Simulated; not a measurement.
Theory: DFT PBE, scalar-relativistic, plane waves, PAW. All cells share a 420 eV cutoff and Γ-centred k meshes spaced about 0.3 Å⁻¹ or finer (0.25 for metals, 2π included). These runs have no spin polarisation.

These are static total energies at zero pressure.

Two relaxed structures of OsBr4:

A.

```cif
data_structure
_symmetry_space_group_name_H-M 'P-43m'
_symmetry_Int_Tables_number 215
_cell_length_a 6.4703
_cell_length_b 6.4703
_cell_length_c 6.4703
_cell_angle_alpha 90.000
_cell_angle_beta 90.000
_cell_angle_gamma 90.000
_cell_volume 270.88
loop_
_atom_site_label
_atom_site_type_symbol
_atom_site_symmetry_multiplicity
_atom_site_Wyckoff_symbol
_atom_site_fract_x
_atom_site_fract_y
_atom_site_fract_z
_atom_site_occupancy
Os1 Os 1 a 0.00000 0.00000 0.00000 1
Br1 Br 4 e 0.20918 0.79082 0.79082 1
```

B.

```cif
data_structure
_symmetry_space_group_name_H-M 'I-43m'
_symmetry_Int_Tables_number 217
_cell_length_a 8.1425
_cell_length_b 8.1425
_cell_length_c 8.1425
_cell_angle_alpha 90.000
_cell_angle_beta 90.000
_cell_angle_gamma 90.000
_cell_volume 539.85
loop_
_atom_site_label
_atom_site_type_symbol
_atom_site_symmetry_multiplicity
_atom_site_Wyckoff_symbol
_atom_site_fract_x
_atom_site_fract_y
_atom_site_fract_z
_atom_site_occupancy
Os1 Os 2 a 0.00000 0.00000 0.00000 1
Br1 Br 8 c 0.33371 0.33371 0.33371 1
```

Question: Which form is favoured at zero pressure, and by what margin per atom?

Answer: They are level within the accuracy (under 1 meV/atom apart). A has space group P-43m (No. 215), 54.2 Å³/atom and a gap of 0.67 eV on its mesh; B has space group I-43m (No. 217), 54.0 Å³/atom and a gap of 0.70 eV. Even the lower one lies +0.09 eV/atom against the reference forms of the elements (uncorrected), so neither is stable at this level. In A, Os is surrounded by 4 Br at 2.34 Å; around Br lies 1 Os at 2.34 Å. In B, around Os lie 4 Br at 2.35 Å; Br is surrounded by 1 Os at 2.35 Å. Both come from trial cells of a structure search, whose lowest cell (Cmmm, 35.2 Å³/atom) lies 214 meV/atom below the lower of the two.

Weakly bound directions are ill-defined at this level, which has no dispersion term (P-43m, I-43m), and this can change margins and order among such cells. These runs have no spin–orbit coupling, which can matter for Os. Kohn–Sham gaps at this level usually fall short of measured ones. Trial moments fell under 0.15 μB along the way in P-43m and I-43m; another start might hold them. Cells relaxed within their symmetry can be saddle points. Some types were kept out of the candidates beforehand, so the set may lack a known form.

Time and hardware: 5 of the runs behind this (PBE cell relaxation; inputs of 5 atoms) needed 13 s to 15 min of wall time each (median 19 s), on one thread of Arm Neoverse V2. Launch command: `dft run input.yaml --threads 1 --pin off --max-ram 2560MiB --backend cpu --events-out ev --progress --plain --runs-dir out`. The hosts were shared with other jobs. The program was a development build.
